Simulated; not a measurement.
An input:

```yaml
crystal:
  lattice:
    - [-1.8420678645, 1.8420678645, 1.8420678645]
    - [1.8420678645, -1.8420678645, 1.8420678645]
    - [1.8420678645, 1.8420678645, -1.8420678645]
  atoms:
    - { symbol: Sc, position: [0.0, 0.0, 0.0] }
hamiltonian:
  xc: pbesol
  pseudopotentials:
    kind: paw
    paw:
      Sc: "pseudopotentials/Sc.paw"
basis:
  ecutwfc: 420
  fft_grid_basis: typed
kpoints:
  mp_grid: { grid: [12, 12, 12], shift: [0, 0, 0] }
magnetization:
  spin_polarized: false
scf:
  occupations: { method: fermi_dirac, width: 0.1 }
relax:
  max_steps: 60
  f_tol: 0.01
  cell: {}
```

Terminal output

```
Warning: the record states the generating functional pbe (its physics header spells it `PBE`), which answers neither for hamiltonian.xc's functional nor for the pbesol family's — results may be inconsistent (PPs are generated against a specific XC)
Engine: dft, aarch64-unknown-linux-gnu
Pseudopotentials: kind: paw
Pseudopotential: Sc, paw, valence charge 11, recommended cutoff 420 eV (normal) 
Functional definition: PBEsol
  exchange = pbesol_x
  correlation = pbesol_c
Crystal: 1 atoms, lattice volume = 25.002 Å³
Basis set: ecut = 420 eV, 459 PW (Γ), exchange–correlation on 48×48×48 points (8 copies of the dense FFT grid, shifted against one another)
Bands: 10, of which v1, the nominal top of the filled ones, is band 6 counted from 1 (5 counted from 0)
Symmetry: 48 space group operations
Space group: Im-3m (ITA 229), of the structure as read, at distance tolerance 2.9e-5 Å
k-points: 72 of 1728
Non-local potential: Sc, projectors of the file, l = 0: 3, l = 1: 2, l = 2: 3, l = 3: 1
PAW form: soft (Blöchl's): semilocal exchange-correlation on the pseudo side does not see the compensation charge
PAW frozen core: Sc, regenerated for the run's functional, and the local potential with it (the file was generated under x = pbe(κ = 0.804, μ = 0.2195149727645171), c = pbe(β = 0.06672455060314922))
PAW one-centre angular grid: Sc, 590 points (default); XC on 64 Gauss nodes
Initial density: superposition of atomic densities (neutral atoms: chi_scale 0, normalization atom), corrected by the library's trained network
Initial wavefunctions: pseudopotential atomic-orbital guess
Functional: x = pbesol(κ = 0.804, μ = 0.12345679012345678), c = pbesol(β = 0.046)
SCF iter   1: F=—  HF=-2111.292371 eV  |F-HF|=—  |Δ(HF+E_count)|=         —  Δρ=3.78e-3  dr2=3.57e-3  ethr=1.77e-3  ⟨swp⟩=4.1  Hψ=3722  notcnv=0
SCF iter   2: F=—  HF=-2111.290686 eV  |F-HF|=—  |Δ(HF+E_count)|=   1.68e-3  Δρ=7.95e-4  dr2=1.08e-4  ethr=3.25e-5  ⟨swp⟩=3.0  Hψ=1914  notcnv=0
SCF iter   3: F=—  HF=-2111.290676 eV  |F-HF|=—  |Δ(HF+E_count)|=   9.74e-6  Δρ=3.67e-4  dr2=1.65e-5  ethr=9.86e-7  ⟨swp⟩=2.6  Hψ=1201  notcnv=0
SCF iter   4: F=—  HF=-2111.290686 eV  |F-HF|=—  |Δ(HF+E_count)|=   9.67e-6  Δρ=3.23e-5  dr2=2.68e-7  ethr=1.50e-7  ⟨swp⟩=1.0  Hψ=720  notcnv=0
iter 5 did not close the SCF: its close was put off for the readings that it lacked (scf_convergence_deferred on its scf_iter line)
SCF iter   5: F=-2111.290686 eV  HF=-2111.290686 eV  |F-HF|=2.00e-8  |Δ(HF+E_count)|=   6.83e-9  Δρ=8.95e-6  dr2=2.79e-8  ethr=2.43e-9  ⟨swp⟩=1.5  Hψ=782  notcnv=0
SCF iter   6: F=-2111.290686 eV  HF=-2111.290686 eV  |F-HF|=7.28e-12  |Δ(HF+E_count)|=   9.09e-9  Δρ=3.13e-7  dr2=1.38e-11  ethr=2.54e-10  ⟨swp⟩=2.0  Hψ=2216  notcnv=0
SCF 1 converged in 6 iterations: F = -2111.290686 eV  dr2 = 1.38e-11
relax step   1: F+E_penalty+E_count = -2111.29068582 eV  Δ(F+E_penalty+E_count) = +0.000e0 eV  max|allowed force component| = 0.000e0 eV/Å  Δτ_max = 0.0000 Å  P = -2.232 GPa  Ω = 25.002 Å³  (6 SCF iters, dr2 threshold 1.00e-7 eV, accepted)
Crystal: 1 atoms, lattice volume = 23.843 Å³
Initial density: handed on by an earlier stage of this run
Initial wavefunctions: those handed on with the density
iter 1 solved again at ethr=5.17e-7 eV; its pass at ethr=3.10e-3 eV (dr2=5.69e-5 eV) is discarded
SCF iter   1: F=—  HF=-2111.298290 eV  |F-HF|=—  |Δ(HF+E_count)|=         —  Δρ=5.78e-4  dr2=5.35e-5  ethr=5.17e-7  ⟨swp⟩=2.0  Hψ=5097  notcnv=0
SCF iter   2: F=—  HF=-2111.298336 eV  |F-HF|=—  |Δ(HF+E_count)|=   4.59e-5  Δρ=3.05e-4  dr2=1.37e-5  ethr=4.87e-7  ⟨swp⟩=1.6  Hψ=778  notcnv=0
SCF iter   3: F=—  HF=-2111.298355 eV  |F-HF|=—  |Δ(HF+E_count)|=   1.95e-5  Δρ=1.26e-4  dr2=3.74e-6  ethr=1.25e-7  ⟨swp⟩=2.7  Hψ=1207  notcnv=0
SCF iter   4: F=-2111.298354 eV  HF=-2111.298354 eV  |F-HF|=7.38e-9  |Δ(HF+E_count)|=   1.45e-6  Δρ=8.61e-6  dr2=1.51e-8  ethr=9.09e-10  ⟨swp⟩=2.6  Hψ=2690  notcnv=0
SCF 2 converged in 4 iterations: F = -2111.298354 eV  dr2 = 1.51e-8
relax step   2: F+E_penalty+E_count = -2111.29835390 eV  Δ(F+E_penalty+E_count) = -7.668e-3 eV  max|allowed force component| = 0.000e0 eV/Å  Δτ_max = 0.0000 Å  P = +0.217 GPa  Ω = 23.843 Å³  energy of the carried Pulay correction = +8.168e-5 eV  (4 SCF iters, dr2 threshold 1.00e-7 eV, accepted)
Crystal: 1 atoms, lattice volume = 23.941 Å³
iter 1 solved again at ethr=3.80e-9 eV; its pass at ethr=3.10e-3 eV (dr2=4.18e-7 eV) is discarded
SCF iter   1: F=—  HF=-2111.298409 eV  |F-HF|=—  |Δ(HF+E_count)|=         —  Δρ=4.87e-5  dr2=4.00e-7  ethr=3.80e-9  ⟨swp⟩=2.5  Hψ=4776  notcnv=0
SCF iter   2: F=-2111.298410 eV  HF=-2111.298410 eV  |F-HF|=1.28e-7  |Δ(HF+E_count)|=   7.95e-7  Δρ=2.55e-5  dr2=9.67e-8  ethr=9.09e-10  ⟨swp⟩=2.4  Hψ=2226  notcnv=0
SCF 3 converged in 2 iterations: F = -2111.298410 eV  dr2 = 9.67e-8
relax step   3: F+E_penalty+E_count = -2111.29841027 eV  Δ(F+E_penalty+E_count) = -5.636e-5 eV  max|allowed force component| = 0.000e0 eV/Å  Δτ_max = 0.0000 Å  P = -0.011 GPa  Ω = 23.941 Å³  energy of the carried Pulay correction = +7.455e-5 eV  (2 SCF iters, dr2 threshold 1.00e-7 eV, accepted)
Initial wavefunctions: pseudopotential atomic-orbital guess (no wavefunctions were taken with the density)
iter 1 solved again at ethr=9.50e-8 eV; its pass at ethr=3.10e-3 eV (dr2=1.05e-5 eV) is discarded
SCF iter   1: F=—  HF=-2111.298330 eV  |F-HF|=—  |Δ(HF+E_count)|=         —  Δρ=4.64e-5  dr2=1.33e-7  ethr=9.50e-8  ⟨swp⟩=2.1  Hψ=5401  notcnv=0
SCF iter   2: F=—  HF=-2111.298331 eV  |F-HF|=—  |Δ(HF+E_count)|=   1.31e-6  Δρ=2.34e-5  dr2=3.67e-8  ethr=1.21e-9  ⟨swp⟩=1.5  Hψ=891  notcnv=0
SCF iter   3: F=—  HF=-2111.298331 eV  |F-HF|=—  |Δ(HF+E_count)|=   6.46e-8  Δρ=2.85e-6  dr2=1.77e-9  ethr=3.33e-10  ⟨swp⟩=1.8  Hψ=814  notcnv=0
SCF iter   4: F=—  HF=-2111.298331 eV  |F-HF|=—  |Δ(HF+E_count)|=  6.89e-10  Δρ=3.85e-7  dr2=1.06e-11  ethr=1.61e-11  ⟨swp⟩=2.5  Hψ=1196  notcnv=0
SCF iter   5: F=-2111.298331 eV  HF=-2111.298331 eV  |F-HF|=1.36e-12  |Δ(HF+E_count)|=  4.55e-13  Δρ=9.29e-8  dr2=5.64e-13  ethr=1.00e-12  ⟨swp⟩=4.0  Hψ=2314  notcnv=0
SCF 4 converged in 5 iterations: F = -2111.298331 eV  dr2 = 5.64e-13
relax step   4: F+E_penalty+E_count = -2111.29833114 eV  Δ(F+E_penalty+E_count) = +7.912e-5 eV  max|allowed force component| = 0.000e0 eV/Å  Δτ_max = 0.0000 Å  P = -0.009 GPa  Ω = 23.941 Å³  stress off target by 9.43e-3 GPa  SCF on the basis re-selected at this cell (its energy is not comparable with the rows above)  (5 SCF iters)
basis re-selected at this cell: Δ(F+E_penalty+E_count) = +7.912e-5 eV, ΔP = +0.002 GPa vs the last step (what re-selecting the basis moved, of the pressure what is left beyond the Pulay correction that the steps carried, after the strain that the cell walked since its last selection, with what the two solves' SCF thresholds leave and, on support functions, any second-order correction that the steps lacked; it is no measure of the basis error at this ecutwfc). This SCF's stress stands 9.43e-3 GPa from its target on what of the cell is left free (relax.cell.stress_tol is 5.00e-2 GPa) and its largest allowed force component is 0.00e0 eV/Å (relax.f_tol is 1.00e-2 eV/Å): within both
SCF converged after 5 iterations
Free energy (F): -2111.298331 eV
Harris-Foulkes:  -2111.298331 eV  (|F-HF|=1.36e-12)
Internal energy: -2111.219265 eV  (E = F + TS)
E sigma→0 (E₀):  -2111.258798 eV
Entropy (-TS):   -0.079067 eV (-79.067 meV/atom)
Fermi energy:    9.597776 eV
--- Per-component energies (eV) ---
  E_band       = -164.701361
  E_kinetic    = 260.400714
  E_local      = -830.557603  (includes V_loc(G=0)·N_el)
  E_nonlocal   = 84.440946
  E_hartree    = 282.554713
  E_xc         = -103.033993
  E_vxc        = -128.137747  (∫ρ·V_xc dr)
  E_paw        = -932.064481  (= ΣΔE_a)
  E_vpaw       = -115.957112  (= ΣTr[D̂ρ^β])
  E_aug_tail   = 0.000009  (compensation charges beyond the density's cutoff)
  E_ewald      = -873.088596
  E_core_change = 0.129025  (= ΣΔE_core)
  E_smearing   = -0.079067  (= −TS)
  E_closure    = 0.000000  (closes the sum)
  Σ components = -2111.298331   (vs F -2111.298331, Δ=0.00e0)
--- Forces (eV/Å), atoms counted from 1 ---
  atom   1  Sc    -0.00000000    -0.00000000    -0.00000000
  max |Σ_I F_I| component: 6.98e-32 eV/Å
--- Stress (GPa, compression-positive) ---
       -0.009434       0.000000       0.000000
       -0.000000      -0.009434       0.000000
        0.000000      -0.000000      -0.009434
  P = ⅓ Tr σ = -0.0094 GPa (-0.094 kbar)
--- Relaxed structure (3 steps of the walk, 3 accepted, 1 SCFs on fresh bases) ---
  F+E_penalty+E_count = -2111.29833114 eV   max|allowed force component| = 0.000e0 eV/Å   (the final SCF, on the basis selected at the relaxed cell)
  cell:  # Å, volume = 23.9412 Å³
    - [-1.8156359731174943, 1.8156359731174943, 1.8156359731174943]
    - [1.8156359731174943, -1.8156359731174943, 1.8156359731174943]
    - [1.8156359731174943, 1.8156359731174943, -1.8156359731174943]
  atoms:
    - { symbol: Sc, position: [0.0, 0.0, 0.0] }
```

Time and hardware: the PBEsol relaxation behind this needed 2.3 s on 2 threads (processor not recorded). The program was a development build.
